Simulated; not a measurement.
Relaxing iron (beta-Sn type)

All numbers below come from DFT, RPBE, plane waves (420 eV) with PAW, scalar-relativistic. The PAW files were generated under PBE, with cores re-solved for the functional.

k-point mesh 14×14×10, Fermi-Dirac smearing 0.05 eV, starting moments 2.50, -2.50 μB. Cell and atoms relax.

Starting structure:

```yaml
crystal:
  lattice:
    - [-2.245591907, 2.245591907, 1.2260931812]
    - [2.245591907, -2.245591907, 1.2260931812]
    - [2.245591907, 2.245591907, -1.2260931812]
  atoms:
    - { symbol: Fe, position: [0.0, 0.0, 0.0], spin: 2.5 }
    - { symbol: Fe, position: [0.75, 0.25, 0.5], spin: -2.5 }
hamiltonian:
  xc: rpbe
  pseudopotentials:
    kind: paw
    paw:
      Fe: "pseudopotentials/Fe.paw"
basis:
  ecutwfc: 420
  fft_grid_basis: typed
kpoints:
  mp_grid: { grid: [14, 14, 10], shift: [0, 0, 0] }
magnetization:
  spin_polarized: true
scf:
  occupations: { method: fermi_dirac, width: 0.05 }
relax:
  max_steps: 60
  f_tol: 0.01
  cell: {}
```

Problem. The pressure at the start is 2.5 GPa. By how much does the volume change?

Solution. From 12.37 to 11.69 Å³ per atom, -5.4 %. The final cell has a = 2.425 Å, b = 8.462 Å, c = 2.478 Å, β = 113.09°.

The cell has left the beta-Sn structure type; it ends in C2/c.

Problem. How much energy does the relaxation gain?

Solution. 406.5 meV per atom.

Path of the relaxation (the plane waves are chosen anew near the end, which can shift the energy a little):

| step | E − E(final) (meV/atom) | V (Å³/atom) | P (GPa) | max force (eV/Å) |
| --- | --- | --- | --- | --- |
| 0 | 406.51 | 12.366 | 2.48 | 0.002 |
| 1 | 399.36 | 12.460 | 1.78 | 0.001 |
| 2 | 394.93 | 12.688 | -0.02 | 0.000 |
| 3 | 394.93 | 12.686 | 0.01 | 0.000 |
| 4 | 394.83 | 12.665 | 0.35 | 0.002 |
| 5 | 392.33 | 12.437 | 3.40 | 0.006 |
| 6 | 365.42 | 12.225 | 4.40 | 0.026 |
| 7 | 315.40 | 12.034 | 3.32 | 0.024 |
| 8 | 242.95 | 11.777 | 0.74 | 0.031 |
| 9 | 157.38 | 11.403 | 0.51 | 0.050 |
| 10 | 116.91 | 10.992 | 3.64 | 0.015 |
| 11 | 114.10 | 11.200 | -0.25 | 0.012 |
| 12 | 113.08 | 11.201 | 0.33 | 0.008 |
| 13 | 112.72 | 11.230 | 0.01 | 0.005 |
| 14 | 112.72 | 11.233 | 0.04 | 0.001 |
| 15 | 112.71 | 11.235 | 0.00 | 0.000 |
| 16 | 56.92 | 11.235 | 6.49 | 0.000 |
| 17 | 20.47 | 11.416 | 3.50 | 0.082 |
| 18 | 8.46 | 11.534 | 1.30 | 0.279 |
| 19 | 2.28 | 11.670 | -0.20 | 0.016 |
| 20 | 2.13 | 11.647 | 0.02 | 0.002 |
| 21 | 2.12 | 11.649 | 0.00 | 0.000 |
| 22 | 0.20 | 11.649 | 0.48 | 0.003 |
| 23 | 0.03 | 11.681 | 0.13 | 0.001 |
| 24 | 0.03 | 11.692 | 0.00 | 0.000 |

The k-point mesh keeps fewer symmetry operations than the starting structure has, so the cell can leave it.

Problem. Which magnetic state does it end in?

Solution. antiferromagnetic, largest moment 2.01 μB in the atomic sphere; moments 2.01, -2.01 μB.

Run time: the RPBE relaxation behind this (2 atoms in its input) took 16 min on 2 threads of Arm Neoverse V2, with a peak memory of 0.85 GiB. The command was `dft run input.yaml --threads 2 --pin off --max-ram 5120MiB --backend cpu --events-out ev --progress --plain --runs-dir out`. The host was shared, and the program was a development build.
